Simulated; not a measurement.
input.yaml

```yaml
crystal:
  lattice:
    - [-2.867720231, 2.867720231, 2.867720231]
    - [2.867720231, -2.867720231, 2.867720231]
    - [2.867720231, 2.867720231, -2.867720231]
  atoms:
    - { symbol: Rb, position: [0.0, 0.0, 0.0] }
hamiltonian:
  xc: r2scan
  pseudopotentials:
    kind: paw
    paw:
      Rb: "pseudopotentials/Rb.paw"
basis:
  ecutwfc: 500
  fft_grid_basis: typed
kpoints:
  mp_grid: { grid: [13, 13, 13], shift: [0, 0, 0] }
magnetization:
  spin_polarized: false
scf:
  occupations: { method: fermi_dirac, width: 0.1 }
  lower_state_search: "off"
output:
  stress: true
  write_density: true
  write_potential: true
  elf: true
  volumetric_format: npy
```

Terminal output

```
Engine: dft, aarch64-unknown-linux-gnu
Pseudopotentials: kind: paw
Pseudopotential: Rb, paw, valence charge 9, recommended cutoff 500 eV (meta_gga) 
Functional definition: r2SCAN
  parameter k0 = 0.174
  parameter k1 = 0.065
  parameter a1 = 4.9479
  exchange = r2scan_x(k0 = k0, k1 = k1, a1 = a1)
  correlation = r2scan_c
Crystal: 1 atoms, lattice volume = 94.334 Å³
Basis set: ecut = 500 eV, 2347 PW (Γ), exchange–correlation on 160×160×160 points (64 copies of the dense FFT grid, shifted against one another)
Bands: 9, of which v1, the nominal top of the filled ones, is band 5 counted from 1 (4 counted from 0)
Symmetry: 48 space group operations
Space group: Im-3m (ITA 229), of the structure as read, at distance tolerance 4.6e-5 Å
k-points: 84 of 2197
Non-local potential: Rb, projectors of the file, l = 0: 3, l = 1: 2, l = 2: 2
PAW form: soft (Blöchl's): semilocal exchange-correlation on the pseudo side does not see the compensation charge
PAW frozen core: Rb, regenerated for the run's functional (the file was generated under x = pbe(κ = 0.804, μ = 0.2195149727645171), c = pbe(β = 0.06672455060314922))
PAW one-centre angular grid: Rb, 302 points (default); XC on 160 Gauss nodes
Initial density: superposition of atomic densities (neutral atoms: chi_scale 0, normalization atom), corrected by the library's trained network
Initial wavefunctions: pseudopotential atomic-orbital guess
Functional: x = r2scan, c = r2scan; τ floored in thin density (d = 2e-4 eV/Å³)
SCF iter   1: F=-3278.009325 eV  HF=-3278.005917 eV  |F-HF|=3.41e-3  |Δ(HF+E_count)|=         —  Δρ=2.29e-3  dr2=1.73e-3  dr2_τ=5.76e-4  ethr=1.77e-3  ⟨swp⟩=7.3  Hψ=6458  notcnv=0
SCF iter   2: F=-3278.010940 eV  HF=-3278.009393 eV  |F-HF|=1.55e-3  |Δ(HF+E_count)|=   3.48e-3  Δρ=1.43e-3  dr2=6.72e-4  dr2_τ=7.52e-5  ethr=1.93e-5  ⟨swp⟩=2.0  Hψ=2184  notcnv=0
SCF iter   3: F=-3278.011099 eV  HF=-3278.011118 eV  |F-HF|=1.95e-5  |Δ(HF+E_count)|=   1.73e-3  Δρ=2.19e-4  dr2=4.31e-5  dr2_τ=1.46e-5  ethr=7.46e-6  ⟨swp⟩=2.0  Hψ=1426  notcnv=0
SCF iter   4: F=-3278.011108 eV  HF=-3278.011097 eV  |F-HF|=1.08e-5  |Δ(HF+E_count)|=   2.10e-5  Δρ=6.57e-5  dr2=8.25e-6  dr2_τ=9.14e-7  ethr=4.79e-7  ⟨swp⟩=2.5  Hψ=1134  notcnv=0
SCF iter   5: F=-3278.011110 eV  HF=-3278.011113 eV  |F-HF|=3.27e-6  |Δ(HF+E_count)|=   1.57e-5  Δρ=5.06e-5  dr2=1.87e-6  dr2_τ=7.05e-7  ethr=9.16e-8  ⟨swp⟩=2.0  Hψ=1066  notcnv=0
SCF iter   6: F=-3278.011110 eV  HF=-3278.011111 eV  |F-HF|=5.96e-7  |Δ(HF+E_count)|=   2.24e-6  Δρ=2.49e-5  dr2=4.66e-7  dr2_τ=1.82e-7  ethr=2.07e-8  ⟨swp⟩=2.7  Hψ=1090  notcnv=0
SCF iter   7: F=-3278.011110 eV  HF=-3278.011110 eV  |F-HF|=2.85e-9  |Δ(HF+E_count)|=   4.84e-7  Δρ=2.46e-6  dr2=1.78e-9  dr2_τ=1.02e-9  ethr=1.11e-9  ⟨swp⟩=8.1  Hψ=5610  notcnv=0
SCF 1 converged in 7 iterations: F = -3278.011110 eV  dr2 = 1.78e-9
SCF converged after 7 iterations
Free energy (F): -3278.011110 eV
Harris-Foulkes:  -3278.011110 eV  (|F-HF|=2.85e-9)
Internal energy: -3277.983053 eV  (E = F + TS)
E sigma→0 (E₀):  -3277.997082 eV
Entropy (-TS):   -0.028057 eV (-28.057 meV/atom)
Fermi energy:    1.858879 eV
--- Per-component energies (eV) ---
  E_band       = -126.193726
  E_kinetic    = 191.279901
  E_local      = -715.465843  (includes V_loc(G=0)·N_el)
  E_nonlocal   = 172.481909
  E_hartree    = 201.732078
  E_xc         = -123.006453
  E_vxc        = -148.728484  (∫ρ·V_xc dr)
  E_paw        = -2634.816618  (= ΣΔE_a)
  E_vpaw       = -37.515083  (= ΣTr[D̂ρ^β])
  E_aug_tail   = -0.000000  (compensation charges beyond the density's cutoff)
  E_vtau       = 8.289727  (kinetic-family band-sum trace: ∫τ·v_τ [+ j·A + Jᵃ·Aᵃ] dr)
  E_ewald      = -370.041100
  E_core_change = -0.146927  (= ΣΔE_core)
  E_smearing   = -0.028057  (= −TS)
  E_closure    = -0.000000  (closes the sum)
  Σ components = -3278.011110   (vs F -3278.011110, Δ=0.00e0)
--- Stress (GPa, compression-positive) ---
        0.017819       0.000000      -0.000000
        0.000000       0.017819       0.000000
       -0.000000       0.000000       0.017819
  P = ⅓ Tr σ = 0.0178 GPa (0.178 kbar)
--- Band table (eV; the first three rows and the last of 84) ---
  k-point 0: bands = ["-28.2775", "-11.7553", "-11.7553", "-11.7553", "-0.1952", "5.9303", "5.9303", "5.9303", "6.8838"]
  k-point 1: bands = ["-28.2772", "-11.7603", "-11.7569", "-11.7553", "-0.1233", "5.8012", "5.8140", "5.9948", "6.6969"]
  k-point 2: bands = ["-28.2766", "-11.7743", "-11.7614", "-11.7553", "0.0892", "5.3283", "5.5472", "6.1867", "6.5984"]
  k-point 83: bands = ["-28.2708", "-11.8161", "-11.8152", "-11.8152", "3.1350", "3.2205", "5.2301", "5.2600", "5.2600"]
```

Launched by

```sh
dft run input.yaml --threads 2 --pin off --max-ram 5120MiB --backend cpu --events-out ev --progress --plain --runs-dir out
```

On 2 threads of Arm Neoverse V1 (shared host) this took about 7.8 s of wall time and 15 s of CPU time, with 0.65 GiB at the peak.
